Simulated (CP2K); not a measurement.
Runs of CP2K 2026.2 on TiO. The structure is tetragonal, space group P4/mmm (No. 123). Conventional cell: a = 3.009 Å, b = 3.009 Å, c = 3.680 Å, α = 90.00°, β = 90.00°, γ = 90.00°. Around Ti (site symmetry 4/mmm) lie 2 O at 1.84 Å. Around O (site symmetry 4/mmm) lie 2 Ti at 1.84 Å. The cell was built by a generator and needn't be a form met in nature.

```csv
task,level,potentials or basis,cell,k mesh,smearing,EPS_DEFAULT,k points reduced by the point group,NGRIDS,hirshfeld SHAPE_FUNCTION,VORONOI_RADII,gap on the mesh (eV),pressure (GPa)
atomic charges,PBE,"POTENTIAL_UZH Ti GTH-PBE-q12, O GTH-PBE-q6; TZVP-MOLOPT-PBE-GTH basis",as given,9 × 9 × 7,fermi-dirac 0.05 eV,1.0E-9,yes,5,GAUSSIAN,VDW,none,0.7
atomic charges,PW91,"POTENTIAL_UZH Ti GTH-PBE-q12, O GTH-PBE-q6; TZVP-MOLOPT-PBE-GTH basis",as given,9 × 9 × 7,fermi-dirac 0.05 eV,1.0E-9,yes,5,GAUSSIAN,VDW,none,0.3
atomic charges,PBEsol,"POTENTIAL_UZH Ti GTH-PBE-q12, O GTH-PBE-q6; TZVP-MOLOPT-PBE-GTH basis",as given,9 × 9 × 7,fermi-dirac 0.05 eV,1.0E-9,yes,5,GAUSSIAN,VDW,none,(b)
single point,PBE,"POTENTIAL_UZH Ti GTH-PBE-q12, O GTH-PBE-q6; TZVP-MOLOPT-PBE-GTH basis",as given,9 × 9 × 7,fermi-dirac 0.05 eV,1.0E-10,yes,5,-,-,none,0.7
atomic charges,TASK,"POTENTIAL_UZH Ti GTH-PBE-q12, O GTH-PBE-q6; TZVP-MOLOPT-PBE-GTH basis",as given,9 × 9 × 7,fermi-dirac 0.05 eV,1.0E-9,yes,5,GAUSSIAN,VDW,none,(a)
band structure,r2SCAN,"POTENTIAL_UZH Ti GTH-SCAN-q12, O GTH-SCAN-q6; TZVP-MOLOPT-SCAN-GTH basis",as given,9 × 9 × 7,fermi-dirac 0.0259 eV,1.0E-9,yes,5,-,-,none,-1.4
atomic charges,LDA,"POTENTIAL_UZH Ti GTH-PBE-q12, O GTH-PBE-q6; TZVP-MOLOPT-PBE-GTH basis",as given,9 × 9 × 7,fermi-dirac 0.05 eV,1.0E-9,yes,5,GAUSSIAN,VDW,none,-5.3
relaxation of cell and atoms,LDA,"GTH_POTENTIALS Ti GTH-PADE-q12, O GTH-PADE-q6; TZVP-MOLOPT-PBE-GTH basis",relaxed,7 × 7 × 6,fermi-dirac 0.01 eV,1.0E-9,-,4,-,-,none,0.0
```

Alike in all rows: no spin polarisation.

Q: Fill in the values left out.

A: (a) 4.4; (b) -2.7.

Caveats: the basis of atomic orbitals isn't converged, which shifts pressures, moduli and gaps; semilocal functionals often make such compounds metallic where correlation or magnetic order opens a gap, which also shifts bond lengths; the potentials were made for another functional, which shifts forces and pressure (some runs).

A k mesh can miss the band edges.

A gap of «none» marks a metal or a gap under the smearing width.

Not every run made on this cell is shown here.

Timing: 8 timed runs behind this (inputs of 2 atoms) took 25 s to 3.4 min of wall time each (median 44 s), on one thread of various AMD EPYC and Arm Neoverse processors. Of these: PBE single point, 51 s; r2SCAN band structure, 89 s; LDA cell relaxation, 3.4 min. Launch command of the longest: `OMP_NUM_THREADS=1 cp2k.psmp -i tio_vcrelax.inp -o tio_vcrelax.out`. Each time covers all that its run computed. The hosts were shared with other jobs, which can slow a run.
